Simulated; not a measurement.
Settings compared: SrAgAs

The input file (plane waves):

```yaml
crystal:
  lattice:
    - [4.557294, 0.0, 0.0]
    - [-2.278647, 3.946737, 0.0]
    - [0.0, 0.0, 8.506812]
  atoms:
    - { symbol: As, position: [0.3333, 0.6667, 0.25] }
    - { symbol: As, position: [0.6666, 0.3333, 0.75] }
    - { symbol: Sr, position: [0.0, 0.0, 0.0] }
    - { symbol: Sr, position: [0.0, 0.0, 0.5] }
    - { symbol: Ag, position: [0.3333, 0.6667, 0.75] }
    - { symbol: Ag, position: [0.6666, 0.3333, 0.25] }
  symmetry: { tolerance: 0.0003 }
kpoints:
  mp_grid: { grid: [5, 5, 2], shift: [0, 0, 0] }
magnetization:
  spin_polarized: false
scf:
  occupations: { method: methfessel_paxton, width: 0.04 }
hamiltonian:
  pseudopotentials: { kind: paw }
  xc: pbe
basis:
  ecutwfc: 420
output:
  forces: true
  stress: true
  eigenvalues: true
```

The command:

```bash
dft run input.yaml --threads 1 --pin off --max-ram 2560MiB --backend cpu --events-out ev --progress --plain --runs-dir out
```

Origin of the cell: a known structure type with other elements, at an estimated volume, so it need not be a known compound.

Output of this run (shortened):

```
SCF iter   1: F=—  HF=-31986.559300 eV  Δρ=1.97e-3  dr2=8.42e-3  defer=2
SCF iter   2: F=—  HF=-31986.563087 eV  S|Δr|=    0.00e0  Δρ=1.14e-3  dr2=2.76e-3  defer=8
SCF iter   3: F=—  HF=-31986.562943 eV  S|Δr|=    0.00e0  Δρ=6.10e-4  dr2=9.87e-4  defer=8
SCF iter   4: F=—  HF=-31986.562916 eV  S|Δr|=    0.00e0  Δρ=1.59e-4  dr2=6.49e-5  defer=8
SCF iter   5: F=—  HF=-31986.562953 eV  S|Δr|=    0.00e0  Δρ=7.35e-5  dr2=2.03e-5  defer=8
SCF iter   6: F=—  HF=-31986.562952 eV  S|Δr|=    0.00e0  Δρ=3.51e-5  dr2=5.07e-6  defer=8
SCF iter   7: F=—  HF=-31986.562951 eV  S|Δr|=    0.00e0  Δρ=1.68e-5  dr2=7.83e-7  defer=8
SCF iter   8: F=-31986.562950 eV  HF=-31986.562950 eV  S|Δr|=    0.00e0  Δρ=4.59e-6  dr2=4.70e-8
SCF 1 converged in 8 iterations: F = -31986.562950 eV  dr2 = 4.70e-8
SCF converged after 8 iterations
Stability not checked: this state was not tested for a lower state beside it, because cold or Methfessel-Paxton smearing, or corrected tetrahedra, fill the levels in a way that the test cannot read (fill_not_monotonic; […]
Free energy (F): -31986.562950 eV
Harris-Foulkes:  -31986.562950 eV  (|F-HF|=1.00e-8)
Internal energy: -31986.562499 eV  (E = F + TS)
E sigma→0 (E₀):  -31986.562838 eV
Entropy (-TS):   -0.000451 eV (-0.075 meV/atom)
Fermi energy:    10.863245 eV
--- Per-component energies (eV) ---
  E_band       = -1333.900634
  E_kinetic    = 1751.522815
  E_local      = -11467.164087  (includes V_loc(G=0)·N_el)
  E_nonlocal   = -778.208870
  E_hartree    = 5277.741252
  E_xc         = -875.770661
  E_vxc        = -953.786508  (∫ρ·V_xc dr)
  E_paw        = -16864.383638  (= ΣΔE_a)
  E_vpaw       = -441.746800  (= ΣTr[D̂ρ^β])
  E_aug_tail   = 0.000652  (compensation charges beyond the density's cutoff)
  E_ewald      = -9030.299963
  E_smearing   = -0.000451  (= −TS)
  Σ components = -31986.562950   (vs F -31986.562950, Δ=0.00e0)
--- Forces (eV/Å), atoms counted from 1 ---
  atom   1  As    -0.000000    -0.000000     0.000000
  atom   2  As    -0.000000     0.000000     0.000000
  atom   3  Sr    -0.000000    -0.000000     0.000000
  atom   4  Sr     0.000000    -0.000000     0.000000
  atom   5  Ag     0.000000    -0.000000     0.000000
  atom   6  Ag     0.000000     0.000000     0.000000
  max |Σ_I F_I| component: 3.01e-17 eV/Å
--- Stress (GPa, compression-positive) ---
        0.296515       0.000000       0.000000
        0.000000       0.296515       0.000000
        0.000000       0.000000      -0.261600
  P = ⅓ Tr σ = 0.1105 GPa (1.105 kbar)
```

The same input was run again with these changes:

1. `scf.n_extra_bands` default → 2
2. `scf.initial_density.chi_scale` default → 0.0
3. `kpoints.mp_grid.shift` [0, 0, 0] → [0.5, 0.5, 0.5]
4. `scf.mixing.algorithm` default → broyden; `scf.mixing.beta` default → 0.3

```json
{"run": "base", "end": "converged", "SCF iterations": "8", "P (GPa)": "0.11", "max force component (eV/Å)": "0.000", "moment (μB)": "–", "ΔE(σ→0) (meV/atom)": "0"}
{"run": "1", "end": "converged", "SCF iterations": "8", "P (GPa)": "0.11", "max force component (eV/Å)": "0.000", "moment (μB)": "–", "ΔE(σ→0) (meV/atom)": "0.00"}
{"run": "2", "end": "converged", "SCF iterations": "10", "P (GPa)": "0.11", "max force component (eV/Å)": "0.000", "moment (μB)": "–", "ΔE(σ→0) (meV/atom)": "0.00"}
{"run": "3", "end": "converged", "SCF iterations": "8", "P (GPa)": "0.06", "max force component (eV/Å)": "0.004", "moment (μB)": "–", "ΔE(σ→0) (meV/atom)": "-9.80"}
{"run": "4", "end": "converged", "SCF iterations": "10", "P (GPa)": "0.11", "max force component (eV/Å)": "0.000", "moment (μB)": "–", "ΔE(σ→0) (meV/atom)": "0.00"}
```

Energies are compared only where functional, datasets, charge and starting cell are the same.

Caveats of the base run: the k mesh is coarse if the cell is a metal.

Run 3: the k mesh keeps only part of the crystal's symmetry.

Time of the base run: 5.5 s on 1 thread of Intel(R) Xeon(R) Platinum 8175M CPU @ 2.50GHz (Skylake/Cascade Lake), with other jobs on the host, peak memory 0.53 GiB, from the program's own first density.
